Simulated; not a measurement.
Level of theory: DFT PBE, scalar-relativistic, plane waves, PAW. Settings: cutoff 420 eV, Γ-centred meshes spaced at most about 0.3 Å⁻¹, and about 0.25 Å⁻¹ or finer for metals (2π included), Gaussian smearing. No spin polarisation.

Each guess is relaxed in cell and atoms at zero pressure, on a coarse mesh first where it starts far from rest and then on a converged one. The steps can't lower the symmetry of the start, but it can rise. Energies are static (0 K, no zero-point motion).

Two unrelaxed guesses for SiF:

Guess 1.

```xyz
4
Lattice="4.0335 0.0000 0.0000 0.0000 2.6701 0.0000 0.0000 0.0000 4.1181" Properties=species:S:1:pos:R:3 pbc="T T T"
Si    1.0084    1.3350    3.3439
Si    3.0251    1.3350    0.7742
F     1.0084    0.0000    1.2848
F     3.0251    0.0000    2.8332
```

Guess 2.

```xyz
2
Lattice="2.9567 0.0000 0.0000 -1.4783 2.5606 0.0000 0.0000 0.0000 2.8634" Properties=species:S:1:pos:R:3 pbc="T T T"
Si    1.4783    0.8535    0.0000
F     0.0000    0.0000    1.4317
```

Question: Do they relax into the same structure? If not, which is lower?

Answer: No. Guess 1 ends lower, by 0.44 eV/atom. Guess 1: Pmma at 11.1 Å³/atom → Pmma at 17.2 Å³/atom; Guess 2: P-6m2 at 10.8 Å³/atom → P-6m2 at 12.2 Å³/atom. Counting F atoms around Si (those within 1.25 times the shortest such distance or 1.15 times the sum of covalent radii; the shortest distance is added where it is long for a bond), the end of guess 1 has Si 2 and the end of guess 2 has Si 6 from 2.5 Å. The end of guess 1 holds Si–Si nets (shortest 2.44 Å); in the end of guess 2 the shortest Si–Si distance is 2.70 Å, near bonding range too. End of guess 1. Conventional cell: a = 4.821 Å, b = 2.527 Å, c = 5.634 Å. Around Si lie 2 F at 1.90 Å and 4 Si at 2.44–2.53 Å; F has 2 Si at 1.90 Å. End of guess 2. Conventional cell: a = 2.702 Å, c = 3.873 Å. Around Si lie 6 F at 2.49 Å and 6 Si at 2.70 Å; F is surrounded by 6 Si at 2.49 Å and 6 F at 2.70 Å (long contacts).

Ends held by symmetry can be saddle points. Weakly bound directions are ill-defined at this level, which has no dispersion term (Pmma), and this can change margins and order among such cells. In P-6m2 an odd number of electrons in the primitive cell allows no gap without spin; a larger cell or a magnetic state could open one.
